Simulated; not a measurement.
All cells: G0W0@PBE, full frequency by contour deformation, all-electron datasets in plane waves (scalar-relativistic, Gaussian nuclei); response cutoff 200 eV, empty bands to 200 eV, primitive cells on a 4×4×4 mesh, no spin-orbit coupling. Band edges are those of the mesh. The mesh is coarse, the sums aren't at the basis limit and many cells are compressed or hypothetical, so the values aren't those of the ambient crystals.

(1) Order these cells by the G0W0 gap between the Kohn-Sham band edges, smallest first.
A. TlCl (Pm-3m), 2 atoms, 27.4 Å³ an atom
B. carbon (Fd-3m), 2 atoms, 5.7 Å³ an atom
C. BN (F-43m), 2 atoms, 5.3 Å³ an atom
D. CaS (Fm-3m), 2 atoms, 20.7 Å³ an atom

## Answers

(1) A (3.15 eV), D (3.74 eV), B (5.86 eV), C (6.21 eV).

Model cells at fixed atoms, which needn't be the relaxed known crystals.
